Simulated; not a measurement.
**Relaxing platinum (beta-Sn type)**

The calculation used DFT, RPBE, plane waves (420 eV) with PAW, scalar-relativistic. The PAW files were generated under PBE, with cores re-solved for the functional.

k-point mesh 13×13×9, Fermi-Dirac smearing 0.1 eV, no spin polarisation. Cell and atoms relax.

Starting structure:

```yaml
crystal:
  lattice:
    - [-2.4392984224, 2.4392984224, 1.3318569387]
    - [2.4392984224, -2.4392984224, 1.3318569387]
    - [2.4392984224, 2.4392984224, -1.3318569387]
  atoms:
    - { symbol: Pt, position: [0.0, 0.0, 0.0] }
    - { symbol: Pt, position: [0.75, 0.25, 0.5] }
hamiltonian:
  xc: rpbe
  pseudopotentials:
    kind: paw
    paw:
      Pt: "pseudopotentials/Pt.paw"
basis:
  ecutwfc: 420
  fft_grid_basis: typed
kpoints:
  mp_grid: { grid: [13, 13, 9], shift: [0, 0, 0] }
magnetization:
  spin_polarized: false
scf:
  occupations: { method: fermi_dirac, width: 0.1 }
relax:
  max_steps: 60
  f_tol: 0.01
  cell: {}
```

Question: What cell does the relaxation end in?

Answer: Cmcm with a = 2.744 Å, b = 6.608 Å, c = 3.755 Å; 17.02 Å³ per atom against 15.85 at the start (7.4 %).

The cell has left the beta-Sn structure type; it ends in Cmcm.

Question: How much energy does the relaxation gain?

Answer: 256.1 meV per atom.

The k-point mesh keeps fewer symmetry operations than the starting structure has, so the cell can leave it.

Timing: the RPBE relaxation behind this (2 atoms in its input) took 76 s of wall time on 2 threads of AMD EPYC 7R13 (Zen 3). Command: `dft run input.yaml --threads 2 --pin off --max-ram 5120MiB --backend cpu --events-out ev --progress --plain --runs-dir out`. The host was shared, so the time is rough. The program was a development build.
